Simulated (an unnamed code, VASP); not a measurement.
**Two plane-wave programs on BAs**

The input INCAR:

```
  ALGO = Normal
  EDIFF = 1E-7
  ENCUT = 520
  GGA = PE
  ISIF = 2
  ISMEAR = 0
  LASPH = T
  LCHARG = T
  LELF = T
  LREAL = F
  LVHAR = T
  LWAVE = F
  NBANDS = 21
  NELM = 100
  PREC = Accurate
  SIGMA = 0.1
```

Contents of KPOINTS:

```
k-points
0
Gamma
  6 6 6
```

Contents of POSCAR:

```
BAs
1.0
    5.1505953100      0.0000000000      0.0000000000
   -2.5752976500      4.4605463800      0.0000000000
    0.0000000000      0.0000000000      3.2683100300
B As
3 3
Direct
    0.3127746600      0.0000000000      0.3333333300
    0.0000000000      0.3127746600      0.6666666700
    0.6872253400      0.6872253400      0.0000000000
    0.6872253400      0.0000000000      0.3333333300
    0.0000000000      0.6872253400      0.6666666700
    0.3127746600      0.3127746600      0.0000000000
```

Input for the unnamed code:

```yaml
crystal:
  lattice:
    - [5.15059531, 0.0, 0.0]
    - [-2.57529765, 4.46054638, 0.0]
    - [0.0, 0.0, 3.26831003]
  atoms:
    - { symbol: B, position: [0.31277466, 0.0, 0.33333333] }
    - { symbol: B, position: [0.0, 0.31277466, 0.66666667] }
    - { symbol: B, position: [0.68722534, 0.68722534, 0.0] }
    - { symbol: As, position: [0.68722534, 0.0, 0.33333333] }
    - { symbol: As, position: [0.0, 0.68722534, 0.66666667] }
    - { symbol: As, position: [0.31277466, 0.31277466, 0.0] }
basis:
  ecutwfc: 420
kpoints:
  mp_grid: { grid: [6, 6, 6] }
hamiltonian:
  xc: pbe
scf:
  occupations: { method: gaussian, width: 0.1 }
  lower_state_search: "off"
output:
  forces: true
  stress: true
  eigenvalues: true
```

Alike in both runs: task single point; functional PBE; k mesh 6 × 6 × 6; occupations gaussian, width 0.1 eV; no spin polarisation.

|  | VASP | unnamed code |
| --- | --- | --- |
| version | VASP 6.6.1 | unnamed code |
| potentials or method | VASP PAW PBE potentials, release 64 (B, As) | scalar-relativistic, plane waves, PAW |
| plane-wave cutoff (eV) | 520 | 420 |
| valence electrons in the cell | 24 | 54 |

|  | VASP | unnamed code | unnamed code less VASP |
| --- | --- | --- | --- |
| gap on the k mesh at the Fermi level (eV) | none | none | - |
| pressure (GPa) | 21.9 | 20.9 | -0.99 |
| largest component of the traceless stress (GPa) | 12.99 | 12.62 | -0.377 |
| rms of the force components (eV/Å) | 0.118 | 0.113 | -0.0048 |

Atom by atom the forces differ by 0.010 eV/Å (rms over components). A gap of «none» marks a metal or a gap that the smearing closes. The two sets of potentials don't hold the same shells in valence.

Caveats: so large a pressure means that the cell lies far from this level's equilibrium, or that cutoff or potentials fall short (VASP).

Time and hardware:

- unnamed code: 16 s of wall time on 1 thread of an Intel Xeon at 2.5 GHz (Skylake/Cascade Lake), started by `dft run input.yaml --threads 1 --pin off --max-ram 2560MiB --backend cpu --events-out ev --progress --plain --runs-dir out`.

Each time is that of a single run on a shared host, so it is rough. A time includes anything else that the run computed. The unnamed code was a development build.
